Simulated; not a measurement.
Relaxed sheet of SiSO (a trial structure of the 1T type), cell area A = 7.754 Å²:

```xyz
3
Lattice="2.9922 0.0000 0.0000 -1.4961 2.5913 0.0000 0.0000 0.0000 32.0000" Properties=species:S:1:pos:R:3 pbc="T T F"
Si    0.0000    0.0000   16.1666
O     0.0000    1.7275   17.0415
S     1.4961    0.8638   14.7919
```

All numbers below come from DFT PBE+D3(BJ), scalar-relativistic, plane waves, PAW. Settings: cutoff 420 eV, Γ-centred mesh 12×12×1 on the computed 3-atom cell, Gaussian smearing of 0.02 eV; no spin polarisation. The sheet is isolated along c (Coulomb cut-off).

Under strain along x with y held, atoms relaxed, stress positive in compression; ΔE is the free energy at this smearing, of which the stress is the derivative:

```csv
strain (%),σxx (N/m),σyy (N/m),ΔE (meV/cell),thickness (Å)
-2,2.806,1.259,13.06,2.265
+2,-2.171,-1.035,10.89,2.236
```

Q: Which in-plane elastic constants follow from the stresses?

A: Central differences over Δε = 0.04 give C11 = 124.4 N/m from the stress along the strain and C12 = 57.3 N/m from the stress across it. The sheet is hexagonal, so C22 = C11: Poisson's ratio is C12/C11 = 0.46, Young's modulus (C11² − C12²)/C11 = 98 N/m and the shear modulus (C11 − C12)/2 = 33.5 N/m.

Q: Do the energies agree?

A: The second difference [ΔE(−ε) + ΔE(+ε)]/(A·ε²) = (13.06 + 10.89) meV/(7.754 Å² × 0.0004) × 16.02 N/m per eV/Å² = 123.7 N/m should equal C11 = 124.4 N/m; they differ by 0.6 %, so the two routes agree. The stress in compression and in tension differ in size because of the third-order constants.

Q: The unstrained thickness between the outer atoms is 2.250 Å. How does it respond?

A: d ln t/dε = (2.236 − 2.265)/(2.250 × 0.04) = -0.32: the sheet thins as it is stretched, as its bonds turn towards the plane.

Q: The gap on the k mesh is 1.057 eV at −2 %, 1.266 eV unstrained and 1.240 eV at +2 %. What is its slope?

A: On the stretched side -13 meV a percent, on the compressed side 105 meV a percent. The slopes differ, though both band edges stay at the same k points of the mesh: the gap curves with strain, or bands of different character cross there.

Wall time of the runs with 3 atoms in the input, where recorded: PBE+D3(BJ) cell relaxation, 15 s; PBE+D3(BJ) relaxation (3 runs), 1.7 to 2.7 min each. They ran on one thread (processor not recorded). Launch command of the longest: `dft run input.yaml --threads 1 --pin off --max-ram 3072MiB --backend cpu --events-out ev --progress --plain --runs-dir out`. This isn't a like-for-like benchmark. The program was a development build.
